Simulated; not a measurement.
CoP:

```xyz
2
Lattice="2.7391 0.0000 0.0000 0.0000 2.7391 0.0000 0.0000 0.0000 2.9604" Properties=species:S:1:pos:R:3 pbc="T T T"
Co    0.0000    0.0000    0.0000
P     1.3696    1.3696    1.4802
```

The cell was built by a generator and needn't be a form met in nature.

Base run:

* Program: an electronic-structure code
* Functional: r2SCAN
* Potentials or basis: built-in PAW
* Cutoff: 500 eV (not typed: the program's choice for these potentials)
* k mesh: 10 × 10 × 9
* Occupations: fermi-dirac, width 0.05 eV
* Spin: collinear spin, ferromagnetic start
* Starting moments: [2.0, 0.0] μB
* Hubbard terms: Co d U = 5 eV

Its results: band gap on the k mesh none (metal or under the smearing width); pressure 19.1 GPa; net moment 1.43 μB per cell; site moments Co +1.55; P +0.01 μB.

Q: The run is repeated on the same cell with these changes: hubbard terms from Co d U = 5 eV to Co d U = 6 eV. What comes out?

A: Band gap on the k mesh none (metal or under the smearing width); pressure 43.8 GPa; net moment 1.76 μB per cell; site moments Co +1.80; P -0.00 μB.

Caveats: the magnetic or orbital state may not be the lowest; a cell with one magnetic atom can't hold antiferromagnetic order, which such compounds often take; the PAW data sets come from PBE, with cores solved anew for the run's functional, which leaves a small shift of forces and pressure; the U is typed as a test and isn't derived for this compound; the pressure on the cell as given is tens of GPa (some runs).

Cost: of two timed runs behind this (inputs of 2 atoms), the shorter took 58 s of wall time and the longer 2.7 min, on 2 threads of Arm Neoverse V1. Launch command: `dft run input.yaml --threads 2 --pin off --max-ram 5632MiB --backend cpu --events-out ev --progress --plain --runs-dir out`. The hosts were shared with other jobs. The program was a development build.
